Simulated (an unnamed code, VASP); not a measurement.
MgO: VASP beside the unnamed code

The input INCAR:

```
SYSTEM = MgO
PREC     = Accurate       ! precision mode
ENCUT    = 520            ! plane-wave cutoff, eV
EDIFF    = 1E-7           ! SCF threshold, eV
ISMEAR   = 0              ! smearing method
SIGMA    = 0.05           ! smearing width, eV
LREAL    = .FALSE.        ! projectors in reciprocal space
LASPH    = .TRUE.         ! aspherical terms in the spheres
NELM     = 100            ! most SCF steps
ALGO     = Fast           ! electronic algorithm
ISIF     = 2              ! what is computed and relaxed
LWAVE    = .FALSE.        ! write WAVECAR
LCHARG   = .TRUE.         ! write CHGCAR
LDIPOL   = .TRUE.       
IDIPOL   = 3            
DIPOL    = 0.5 0.5 0.257
GGA      = PE             ! functional
IVDW     = 12             ! dispersion correction
LELF     = .TRUE.         ! ELF
LVHAR    = .TRUE.       
LVACPOTAV= .TRUE.       
NBANDS   = 11             ! bands
```

KPOINTS

```
Automatic mesh
0
G
  9 9 1
  0 0 0
```

The input POSCAR:

```
MgO
1.0
    3.2945171183      0.0000000000      0.0000000000
   -1.6472585592      2.8531355176      0.0000000000
    0.0000000000      0.0000000000     17.5000000000
Mg O
1 1
Direct
    0.3333333333      0.6666666667      0.2571428571
    0.6666666667      0.3333333333      0.2571428571
```

Input for the unnamed code:

```yaml
crystal:
  lattice:
    - [3.2945171183, 0.0, 0.0]
    - [-1.6472585592, 2.8531355176, 0.0]
    - [0.0, 0.0, 17.5]
  atoms:
    - { symbol: Mg, position: [0.3333333333, 0.6666666667, 0.2571428571] }
    - { symbol: O, position: [0.6666666667, 0.3333333333, 0.2571428571] }
basis:
  ecutwfc: 420
kpoints:
  mp_grid: { grid: [9, 9, 1] }
hamiltonian:
  xc: pbe
  pseudopotentials: { kind: paw, paw: { folder: soft_1 } }
  dispersion: d3bj
scf:
  occupations: { method: gaussian, width: 0.05 }
output:
  forces: true
  eigenvalues: true
efield:
  axis: 3
  dipole_correction: true
  ramp_width: 0.04
```

Alike in both runs: task single point; functional PBE; dispersion D3(BJ); k mesh 9 × 9 × 1; occupations gaussian, width 0.05 eV; no spin polarisation.

|  | VASP | unnamed code |
| --- | --- | --- |
| version | VASP 6.6.1 | unnamed code |
| potentials or method | VASP PAW PBE potentials, release 64 (Mg, O) | scalar-relativistic, plane waves, PAW |
| plane-wave cutoff (eV) | 520 | 420 |
| valence electrons in the cell | 8 | 16 |

```csv
,VASP,unnamed code,unnamed code less VASP
gap on the k mesh at the Fermi level (eV),3.38,3.40,+0.012
least direct gap on the mesh (eV),3.71,3.72,+0.004
```

The two sets of potentials don't hold the same shells in valence.
